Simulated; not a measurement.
**ThRh2Ge2 (ThCr2Si2 type): other levels of theory at one geometry**

An exercise on one series of results from a longer session: the logs are not shown, and one member is left open.

Method: DFT at several levels, plane waves, PAW.

2 further runs of the same task are left out: 1 that didn't finish, 1 set aside as unsound or not needed.

**The structure to begin with**

The structure is tetragonal, space group I4/mmm (No. 139). The conventional cell has a = 4.193 Å, b = 4.193 Å, c = 10.458 Å, α = 90.00°, β = 90.00°, γ = 90.00°. Around Th (site symmetry 4/mmm) lie 8 Ge at 3.23 Å and 8 Rh at 3.35 Å. Rh (site symmetry -4m2) has 4 Ge at 2.49 Å as nearest neighbours. Ge (site symmetry 4mm) has 4 Rh at 2.49 Å and 1 Ge at 2.54 Å as nearest neighbours.

As a file:

```cif
data_structure
_symmetry_space_group_name_H-M 'I4/mmm'
_symmetry_Int_Tables_number 139
_cell_length_a 4.1925
_cell_length_b 4.1925
_cell_length_c 10.4581
_cell_angle_alpha 90.000
_cell_angle_beta 90.000
_cell_angle_gamma 90.000
_cell_volume 183.83
loop_
_atom_site_label
_atom_site_type_symbol
_atom_site_symmetry_multiplicity
_atom_site_Wyckoff_symbol
_atom_site_fract_x
_atom_site_fract_y
_atom_site_fract_z
_atom_site_occupancy
Th1 Th 2 a 0.00000 0.00000 0.00000 1
Rh1 Rh 4 d 0.00000 0.50000 0.25000 1
Ge1 Ge 4 e 0.00000 0.00000 0.37839 1
```

This cell comes from an earlier session at PBE: 18.383 Å³/atom at 0.00 GPa, on a 10×10×10 mesh, metallic.

Levels to run: PBE+SOC; r²SCAN; PBEsol; LDA. Hardware: 4 threads of Arm Neoverse V1, shared host.

The first run:

File input.yaml:

```yaml
crystal:
  lattice:
    - [-2.0962697542, 2.0962697542, 5.2290250749]
    - [2.0962697542, -2.0962697542, 5.2290250749]
    - [2.0962697542, 2.0962697542, -5.2290250749]
  atoms:
    - { symbol: Th, position: [0.0, 0.0, 0.0] }
    - { symbol: Rh, position: [0.75, 0.25, 0.5] }
    - { symbol: Rh, position: [0.25, 0.75, 0.5] }
    - { symbol: Ge, position: [0.3783908746, 0.3783908746, 0.0] }
    - { symbol: Ge, position: [0.6216091254, 0.6216091254, 0.0] }
basis:
  ecutwfc: 420
  ecutrho_ratio: 4
kpoints:
  mp_grid: { grid: [10, 10, 10] }
hamiltonian:
  xc: pbe
scf:
  occupations: { method: gaussian, width: 0.05 }
output:
  forces: true
  stress: true
  eigenvalues: true
  populations: true
  hubbard: { sites: [{ species: Th, l: f }] }
  dos: { projected: true, de: 0.02 }
  write_density: true
  write_potential: true
  elf: true
  volumetric_format: npy
magnetization:
  noncollinear: true
  spin_orbit: true
```

Started as:

```
dft run input.yaml --threads 4 --pin off --max-ram 8192MiB --backend cpu --events-out ev --progress --plain --runs-dir out
```

Among the steps run: PBE+SOC; r²SCAN; PBEsol; LDA.

One of the session's tables, all rows but one given; the rest of the session is left out.

| level | pressure (GPa) |
| --- | --- |
| PBE | 0.0 |
| LDA | -9.2 |
| PBEsol | -5.9 |
| PBE+SOC | ? |
| r²SCAN | -2.6 |

Estimate the missing values for PBE+SOC.

The run gave: pressure (GPa): -0.1. In the column «pressure (GPa)» it lies between r²SCAN (-2.6) and PBE (0.0).

The pressure runs from -9.2 GPa (LDA) to 0.0 GPa (PBE); a negative pressure means that level wants a smaller cell, a positive one a larger cell. Total energies of different levels have different zeros and can't be compared.

Wall time of the runs with 5 atoms in the input: PBEsol single point, 8.7 s; LDA single point, 8.7 s; r2SCAN single point, 24 s; PBE single point, 47 s; PBE single point with spin-orbit coupling, 1.9 min. They ran on 4 threads of Arm Neoverse V1. Each time covers all that its run computed. The machines were shared, and the program was a development build.
